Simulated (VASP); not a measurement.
Wanted: the native input for a VASP 6.6.1 run.

* Task: single point
* Functional: PBEsol
* Potentials or basis: VASP PAW PBE potentials, release 64 (Mn_pv)
* Cutoff: 520 eV
* k mesh: 11 × 11 × 11
* Occupations: fermi-dirac, width 0.1 eV
* Spin: no spin polarisation
* Dipole correction: no
* Further INCAR settings: ALGO = Fast; EDIFF = 1e-07; NBANDS = 20

The structure of Mn lies in POSCAR:

```
Mn
1.0
    0.0000000000      2.4417303927      2.4417303927
    2.4417303927      0.0000000000      2.4417303927
    2.4417303927      2.4417303927      0.0000000000
Mn
2
Direct
    0.1250000000      0.1250000000      0.1250000000
    0.8750000000      0.8750000000      0.8750000000
```

The cell was built by a generator and needn't be a form met in nature.

These files were run (other wordings do the same):

INCAR

```
ALGO = Fast
EDIFF = 1E-7
ENCUT = 520
GGA = PS
ISIF = 2
ISMEAR = -1
LASPH = True
LCHARG = True
LELF = True
LREAL = False
LVHAR = True
LWAVE = False
NBANDS = 20
NELM = 100
PREC = Accurate
SIGMA = 0.1
```

KPOINTS

```
k-points
0
Gamma
  11 11 11
```

Potentials or basis: VASP PAW PBE potentials, release 64 (Mn_pv).

Command:

```sh
$ cat potpaw_PBE.64/Mn_pv/POTCAR > POTCAR
$ mpirun -np 1 vasp_std > vasp.out
```

Results of the run:

The pressure is 0.6 GPa and the band gap on the k mesh is none (metal or under the smearing width).

Caveat: the PAW data sets were made with another functional, which shifts forces and pressure a little; the run has no spin polarisation.

Run time: 27 s on 1 thread of Intel(R) Xeon(R) Platinum 8488C (Sapphire Rapids) (shared host), peak memory 0.16 GiB.
